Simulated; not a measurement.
What settings do to one calculation: Se started on a S site in spinel CdIn2S4, 14 atoms, charge 0

unnamed code (PAW, plane waves), atoms fixed. The base input:

```yaml
crystal:
  lattice:
    - [0.000000, 5.424743, 5.424743]
    - [5.424743, 0.000000, 5.424743]
    - [5.424743, 5.424743, 0.000000]
  atoms:
    - { symbol: Cd, position: [0.121511, 0.114592, 0.137796] }
    - { symbol: Cd, position: [0.866419, 0.890292, 0.863633] }
    - { symbol: In, position: [0.498225, 0.489947, 0.497442] }
    - { symbol: In, position: [0.505858, 0.486846, 0.995648] }
    - { symbol: In, position: [0.498160, 0.988084, 0.514047] }
    - { symbol: In, position: [0.032229, 0.456557, 0.517984] }
    - { symbol: S, position: [0.262489, 0.251258, 0.255200] }
    - { symbol: S, position: [0.263276, 0.731140, 0.261775] }
    - { symbol: S, position: [0.736234, 0.230054, 0.265064] }
    - { symbol: S, position: [0.748732, 0.711148, 0.300515] }
    - { symbol: S, position: [0.765033, 0.734670, 0.741556] }
    - { symbol: S, position: [0.729844, 0.271000, 0.722344] }
    - { symbol: S, position: [0.275286, 0.763308, 0.739288] }
    - { symbol: Se, position: [0.272363, 0.269316, 0.715657] }
kpoints:
  mp_grid: { grid: [2, 2, 2], shift: [0.5, 0.5, 0.5] }
hamiltonian:
  xc: pbesol
scf:
  occupations: { method: fermi_dirac, width: 0.01 }
output:
  forces: true
  eigenvalues: true
  stress: true
  populations: true
```

Command:

```sh
dft run in.yaml --threads 8 --pin off --max-ram 13300MiB --runs-dir r --events-out ev --progress --plain
```

It converged in 8 iterations and 2.9 s of wall time on a shared host; largest force component 3.50 eV/Å, pressure 2.84 GPa. The cutoff was the default, 420 eV. The base isn't a converged reference: it has few k points, and its atoms are unrelaxed. Each run below changes the keys shown and caps the iterations.

```csv
run,changed,ending,iterations,free energy less the base (meV per atom),rms change of forces (eV/Å),change of pressure (GPa),"wall time (s, shared host)"
1,"mixing beta 0.4, xc pbe0, max_iter 70",converged,17,other zero,0.168,1.10,45 CPU
2,"dispersion d3bjatm, max_iter 50",converged,8,other zero,0.006,-1.85,2 CPU
3,"mixing beta 0.6, xc rpbe, max_iter 100",converged,8,other zero,0.125,5.68,2 CPU
4,"xc pbe, max_iter 60",converged,7,other zero,0.085,3.42,1.9 CPU
5,"width 0.001 eV, max_iter 70",converged,8,0.0,0.000,0.00,1.9 CPU
6,"initial_magnetization 2, ecutrho_ratio 6, max_iter 50",converged,14,0.0,0.000,0.00,5.3 CPU
7,"xc_grid 1 (2 is the default), max_iter 100",converged,8,0.0,0.000,0.00,2 CPU
8,"accuracy low, ecutwfc 300 eV, dr2_threshold 0.0001, max_iter 90",converged,6,45.3,0.008,0.08,1.3 CPU
9,"xc_grid 1 (2 is the default), mixing beta 0.03, max_iter 60, k points a 3×3×3 mesh centred on Γ",converged,9,2.8,0.027,0.01,5.2 CPU
10,"accuracy low, ecutrho_ratio 2, mixing beta 1.5, max_iter 80",refused,–,–,–,–,–
```

«Other zero»: another functional, charge or dispersion term moves the zero of energy, so the difference says nothing of accuracy.

Runs with exact exchange count the iterations of all their loops.

Q: Which changes leave the result alone, and which of the same physical model moves the forces most?

A: The forces move by under 0.002 eV/Å in runs 5, 6, 7. Run 9 (xc_grid 1 (2 is the default), mixing beta 0.03, max_iter 60, k points a 3×3×3 mesh centred on Γ) moves them most among the runs with the same functional, charge and dispersion term, by 0.027 eV/Å.

Q: Why did some runs give no result?

A: - run 10: invalid value for `scf.mixing.beta`: must be finite and in (0, 1]; got 1.5

Hardware used for the timed runs behind this: 8 threads of Intel Xeon 6975P-C. The machines were shared with other jobs. The program was a development build.
